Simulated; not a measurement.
Level of theory: DFT PBE, scalar-relativistic, plane waves, PAW. Cutoff 420 eV, Γ-centred meshes of about 0.25 Å⁻¹ or finer for metals and 0.3 Å⁻¹ for insulators (2π included), Gaussian smearing. No spin polarisation.

This relaxed In₃SbO₄ cell comes from a structure search over trial cells.

```yaml
crystal:
  lattice:
    - [4.26260, 2.46101, 2.43961]
    - [-4.26260, 2.46101, 2.43961]
    - [0.00000, -4.92202, 2.43961]
  atoms:
    - { symbol: In, position: [0.28788, 0.87443, 0.28788] }
    - { symbol: In, position: [0.28788, 0.28788, 0.87443] }
    - { symbol: In, position: [0.87443, 0.28788, 0.28788] }
    - { symbol: Sb, position: [0.68019, 0.68019, 0.68019] }
    - { symbol: O, position: [0.09613, 0.49783, 0.09613] }
    - { symbol: O, position: [0.09613, 0.09613, 0.49783] }
    - { symbol: O, position: [0.49783, 0.09613, 0.09613] }
    - { symbol: O, position: [0.95484, 0.95484, 0.95484] }
```

Wave vectors count in units of this cell's reciprocal vectors.

Problem. Does it survive phonon and random-displacement tests?

Solution. No. The phonons at Γ go imaginary, to 78i cm⁻¹ at q = (0.00, 0.00, 0.00). (Phonon run: 6×6×6 k mesh, Gaussian smearing of 0.10 eV.) With atoms moved at random and symmetry off, it falls by 42 meV/atom into P1 (No. 1). Conventional cell: a = 5.253 Å, b = 5.622 Å, c = 5.726 Å, α = 105.4°, β = 94.1°, γ = 106.4°. In on its first site is surrounded by 4 O at 2.04–2.10 Å; around In on its second site lie 4 O at 2.17–2.30 Å and 1 Sb at 3.03 Å; Sb is surrounded by 1 O at 2.01 Å, 2 In at 2.89–3.03 Å and 1 O at 3.03 Å; O on its first site is surrounded by 3 In at 2.04–2.17 Å; 4 more sites not described.

```xyz
8
Lattice="5.2529 0.0000 0.0000 -1.5888 5.3923 0.0000 -0.4137 -1.7083 5.4500" Properties=species:S:1:pos:R:3 pbc="T T T"
In   -0.3738    4.3557    1.1388
In    0.8551   -0.0450    4.7242
In    3.8631    1.1602    2.0040
Sb    2.0070    2.5682    3.7124
O    -0.0517    2.3620    0.8507
O     0.0487   -0.2710    2.6847
O     2.5892    0.3863    0.4813
O     3.3335    3.3919    4.9795
```

Spin–orbit coupling, which can matter for Sb, is left out. Phonons of metals hang on the k mesh and the smearing.

Wall-clock times, where recorded: PBE cell relaxation (2 runs, 8 atoms), 1.9 to 2.3 min each on 1 to 4 threads; PBE phonon run, 6.6 min on 3 threads. They ran on Intel Xeon Platinum 8259CL (Skylake/Cascade Lake). Launch command of the longest: `dft run input.yaml --threads 3 --pin off --max-ram 7680MiB --backend cpu --events-out ev --progress --plain --runs-dir out`. Each time covers all that its run computed. The hosts were shared, so the times are rough. The program was a development build.
